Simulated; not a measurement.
Run, Ca₂Cd₃As₄

The input, for the program (plane waves, PAW):

```yaml
crystal:
  lattice:
    - [6.742306, 3.811026, 0.032082]
    - [-2.208259, 3.74317, 0.02548]
    - [0.005401, 0.051254, 7.330404]
  atoms:
    - { symbol: As, position: [0.200887, 0.449233, 0.274922] }
    - { symbol: As, position: [0.683496, 0.017062, 0.203561] }
    - { symbol: As, position: [0.325777, 0.045683, 0.770718] }
    - { symbol: As, position: [0.836742, 0.462336, 0.785649] }
    - { symbol: Cd, position: [0.670072, 0.00828, 0.642147] }
    - { symbol: Cd, position: [0.297032, 0.967626, 0.373058] }
    - { symbol: Cd, position: [0.854195, 0.473314, 0.329775] }
    - { symbol: Ca, position: [0.991088, 0.992366, 0.975594] }
    - { symbol: Ca, position: [0.449306, 0.519609, 0.008467] }
kpoints:
  mp_grid: { grid: [3, 4, 3], shift: [0.5, 0.5, 0.0] }
magnetization:
  spin_polarized: false
scf:
  occupations: { method: fermi_dirac }
  lower_state_search: "off"
  max_iter: 200
hamiltonian:
  pseudopotentials: { kind: paw }
  xc: pbesol
basis:
  ecutwfc: 420
  fft_grid_basis: typed
output:
  forces: true
  stress: true
  eigenvalues: true
  populations: true
  elf: true
  write_potential: true
  volumetric_format: npy
  dos:
    e_range: [-12, 8]
    de: 0.05
    projected: { site_lists: { As: [As], Ca: [Ca], Cd: [Cd] } }
checkpoint:
  read: saved_state
```

Command:

```sh
dft run input.yaml --threads 2 --pin off --max-ram 2560MiB --backend cpu --events-out ev --progress --plain --runs-dir out
```

The run starts from an earlier solution of this cell. 

Parts of the output:

```
Free energy (F): -47393.9481 eV
Harris-Foulkes:  -47393.9481 eV  (|F-HF|=7.19e-9)
Internal energy: -47393.7417 eV  (E = F + TS)
E sigma→0 (E₀):  -47393.8449 eV
Entropy (-TS):   -0.2064 eV (-22.936 meV/atom)
Fermi energy:    7.6462 eV
--- Stress (GPa, compression-positive) ---
       -1.9160      -1.6620       0.3052
       -1.6620       1.6394       0.1463
        0.3052       0.1463      -3.3655
  P = ⅓ Tr σ = -1.2140 GPa (-12.140 kbar)
--- Löwdin populations: 9 sites ---
  site symbol       q [e]
     0     As     16.3969
     1     As     16.3508
     2     As     16.1741
     3     As     16.2555
     4     Cd     18.9018
     5     Cd     18.8083
     6     Cd     18.9000
     7     Ca      8.4461
     8     Ca      8.4721
  spilling = 0.0092 (of n_electrons = 140.0000)
```

Origin: a cell with a point defect, so it need not be a known compound. Caveats: many states at the Fermi level without spin polarisation, so a magnetic state may lie lower; the k mesh is coarse if the cell is a metal; atoms or cell far from equilibrium.

Time and hardware: the run behind this (9 atoms in its input) needed 50 s on 2 threads (processor not recorded). The program was a development build.
